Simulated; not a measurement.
The calculation used DFT PBE, scalar-relativistic, plane waves, PAW. Each cell gets a short relaxation within its symmetry: 420 eV, a coarse mesh through Γ, smearing of 0.2 eV, at most 16 steps to 0.08 eV/Å and 0.8 GPa. No spin polarisation. Energies are free energies per atom, good to about 0.1 eV/atom between metallic cells, end volumes are rough, and groups of ends are read at 0.1 Å.

Two unrelaxed guesses for Cd₄Se:

A.

```
Cd Se
1.0
     4.80283    0.00000    0.00000
     0.00000    4.80283    0.00000
     0.00000    0.00000    4.80283
Cd Se
4 1
Direct
  0.00000 0.50000 0.50000
  0.50000 0.50000 0.00000
  0.50000 0.00000 0.50000
  0.00000 0.00000 0.00000
  0.50000 0.50000 0.50000
```

B.

```
Cd Se
1.0
    -2.67940    2.67940    5.29039
     2.67940   -2.67940    5.29039
     2.67940    2.67940   -5.29039
Cd Se
4 1
Direct
  0.50000 0.00000 0.50000
  0.00000 0.50000 0.50000
  0.37502 0.37502 0.00000
  0.62498 0.62498 0.00000
  0.00000 0.00000 0.00000
```

Question: Does the order of the two change on relaxation?

Answer: As given, B is lower by 0.55 eV/atom. Relaxed, B is lower by 0.23 eV/atom, so the order holds. A goes from Pm-3m at 22.2 Å³/atom to Pm-3m at 32.6 Å³/atom and gains 0.48 eV/atom. B goes from I4/mmm at 30.4 Å³/atom to I4/mmm at 28.0 Å³/atom and gains 0.16 eV/atom. The closest pair in A goes from Cd–Se at 2.40 Å to Cd–Se at 2.73 Å. The closest pair in B goes from Cd–Cd at 2.64 Å to Cd–Se at 2.83 Å. At the end: counting Cd atoms around Se (those within 1.25 times the shortest such distance or 1.15 times the sum of covalent radii), A and B both have Se 6. The lowest end among all the guesses of this search lies 0.20 eV/atom under the better of the two.

Run times: of two of the runs behind this (PBE cell relaxation; inputs of 5 atoms), the shorter took 39 s of wall time and the longer 66 s, on one thread of Arm Neoverse V1. Launch command: `dft run input.yaml --threads 1 --pin off --max-ram 2560MiB --backend cpu --events-out ev --progress --plain --runs-dir out`. The hosts were shared with other jobs. The program was a development build.
